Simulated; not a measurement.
Start of a relaxation of Si5Ge2:

```cif
data_structure
_symmetry_space_group_name_H-M 'P 1'
_symmetry_Int_Tables_number 1
_cell_length_a 4.7130
_cell_length_b 4.7130
_cell_length_c 5.7990
_cell_angle_alpha 90.000
_cell_angle_beta 90.000
_cell_angle_gamma 90.000
_cell_volume 128.81
loop_
_atom_site_label
_atom_site_type_symbol
_atom_site_fract_x
_atom_site_fract_y
_atom_site_fract_z
_atom_site_occupancy
Si1 Si 0.50000 0.00000 0.71718 1
Si2 Si 0.00000 0.50000 0.71718 1
Si3 Si 0.50000 0.00000 0.98361 1
Si4 Si 0.00000 0.50000 0.98361 1
Si5 Si 0.00000 0.00000 0.10748 1
Ge1 Ge 0.50000 0.00000 0.43240 1
Ge2 Ge 0.00000 0.50000 0.43240 1
```

Computed with DFT PBE, scalar-relativistic, plane waves, PAW. Cutoff 420 eV, Gaussian smearing, Γ-centred meshes. Cell and atoms relax first on a coarse mesh, the cell is then made exact in the group found at 0.06 to 0.08 Å, and last on a converged mesh; the steps can't lower the symmetry of their start. No spin polarisation.

A guess keeps its type if space group and coordination stay and the shape of the cell changes little (axis ratios within about 15 %, angles within 6°); the volume may change.

Question: Does this structure survive the relaxation?

Answer: It doesn't keep its type. The symmetry stays P4mm (No. 99). The volume per atom shrinks by 4.5 %, from 18.4 to 17.6 Å³. The shortest distance goes from 1.55 Å (Si–Si) to 2.45 Å (Si–Si). The ratio c/a of the conventional cell changes by a factor of 1.96. Counting neighbours within 15 % of an atom's shortest distance, the start has Ge 1, Si 1/2/4 and the end Ge 7, Si 6/7/8. In detail, at the end Si on a site of symmetry 2mm has 1 Si at 2.45 Å, 4 Si at 2.62 Å and 1 Ge at 2.63 Å; Si on a second site of symmetry 2mm has 7 Si at 2.45–2.62 Å; Ge has 4 Ge at 2.62 Å, 1 Si at 2.63 Å and 2 Si at 2.83 Å; 1 more site not described.

```cif
data_structure
_symmetry_space_group_name_H-M 'P4mm'
_symmetry_Int_Tables_number 99
_cell_length_a 3.7079
_cell_length_b 3.7079
_cell_length_c 8.9515
_cell_angle_alpha 90.000
_cell_angle_beta 90.000
_cell_angle_gamma 90.000
_cell_volume 123.07
loop_
_atom_site_label
_atom_site_type_symbol
_atom_site_symmetry_multiplicity
_atom_site_Wyckoff_symbol
_atom_site_fract_x
_atom_site_fract_y
_atom_site_fract_z
_atom_site_occupancy
Si1 Si 2 c 0.50000 0.00000 0.70649 1
Si2 Si 2 c 0.50000 0.00000 0.98058 1
Si3 Si 1 a 0.00000 0.00000 0.17382 1
Ge1 Ge 2 c 0.50000 0.00000 0.41296 1
```

The zero of energy is the elements' standard structures at the same level; no fitted shifts are applied.

Question: At what energy does it end?

Answer: +0.38 eV/atom. It can't be a ground state, since the elements alone are lower.

The last run used an 8×8×4 mesh (in the run's order of axes) for its 7-atom cell and Gaussian smearing of 0.10 eV. Symmetry constrained the relaxation, so the result can be a saddle point. Another cell of the same search, in R32, lies 191 meV/atom lower, so this cell isn't the stable form at this level.

In counts of neighbours, a slash parts the counts of unlike sites.

Timing: 3 of the runs behind this (PBE cell relaxation; inputs of 7 atoms) took 1.9 to 3.5 min of wall time each, on one thread of Intel Xeon at 2.5 GHz (Skylake/Cascade Lake). Launch command: `dft run input.yaml --threads 1 --pin off --max-ram 2560MiB --backend cpu --events-out ev --progress --plain --runs-dir out`. The hosts were shared with other jobs. The program was a development build.
